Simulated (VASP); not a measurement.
# A VASP 6.6.1 single-point calculation on Na$_{3}$Sb

INCAR

```
NSW = 0
AMIX = 3
NELM = 92
GGA = PS
LCHARG = .FALSE.
EDIFF = 1E-7
PREC = Accurate
BMIX = 0.0001
LREAL = .FALSE.
IMIX = 1
IBRION = -1
NBANDS = 21
LASPH = .TRUE.
ENCUT = 520
ISIF = 2
SIGMA = 0.01
ISMEAR = 0
LWAVE = .FALSE.
```

KPOINTS

```
KPOINTS created by Atomic Simulation Environment
0
Gamma
6 6 6
0 0 0
```

POSCAR

```
Na Sb
 1.0000000000000000
     0.0000000000000000    3.7308466765345996    3.7308466765345996
     3.7308466765345996   -0.0000000000000000    3.7308466765345996
     3.7308466765345996    3.7308466765345996   -0.0000000000000000
 Na  Sb
   3   1
Cartesian
  1.8654233382673002  1.8654233382673002  1.8654233382673002
  5.5962700148018998  5.5962700148018989  5.5962700148018989
  3.7308466765346004  3.7308466765346004  3.7308466765346004
 -0.0000000000000000  0.0000000000000000 -0.0000000000000000
```

The recommended PBE PAW datasets give the neutral cell 26 valence electrons.

Command

```
mpirun -np 1 vasp_std
```

OSZICAR

```
N       E                     dE             d eps       ncg     rms          rms(c)
DAV:   1     0.206986726567E+03    0.20699E+03   -0.13283E+04   680   0.126E+03
DAV:   2     0.226595708559E+01   -0.20472E+03   -0.20059E+03   697   0.346E+02
DAV:   3    -0.105718642073E+02   -0.12838E+02   -0.12756E+02   772   0.100E+02
DAV:   4    -0.108630753351E+02   -0.29121E+00   -0.29108E+00   762   0.148E+01
DAV:   5    -0.108719616970E+02   -0.88864E-02   -0.88862E-02   860   0.264E+00    0.272E+00
DAV:   6    -0.220291726527E+02   -0.11157E+02   -0.67029E+01   727   0.665E+01    0.110E+01
DAV:   7    -0.600310099602E+03   -0.57828E+03   -0.40272E+03  1309   0.207E+02    0.104E+02
DAV:   8    -0.228079015823E+05   -0.22208E+05   -0.13202E+05   969   0.326E+03    0.306E+02
```

Standard output (part)

```
POSCAR found type information on POSCAR NaSb
 POSCAR found :  2 types and       4 ions
 LDA part: xc-table for (Slater+PW92), standard interpolation
 POSCAR, INCAR and KPOINTS ok, starting setup
 WAVECAR not read
 entering main loop
|     EEEEEEE  RRRRRR   RRRRRR   OOOOOOO  RRRRRR      ###     ###     ###     |
|     E        R     R  R     R  O     O  R     R     ###     ###     ###     |
|     E        R     R  R     R  O     O  R     R     ###     ###     ###     |
|     EEEEE    RRRRRR   RRRRRR   O     O  RRRRRR       #       #       #      |
|     E        R    R   R    R   O     O  R    R      ###     ###     ###     |
|     EEEEEEE  R     R  R     R  OOOOOOO  R     R     ###     ###     ###     |
|     ERROR FEXCP: supplied Exchange-correletion table                        |
|      is too small, maximal index : 3976                                     |
|       ---->  I REFUSE TO CONTINUE WITH THIS SICK JOB ... BYE!!! <----       |
```

VASP stopped with an error.

The fault: mixing far too strong.

The run took about 18 s on one core of a shared host (Intel Xeon Platinum 8488C) and held 0.22 GiB at most.
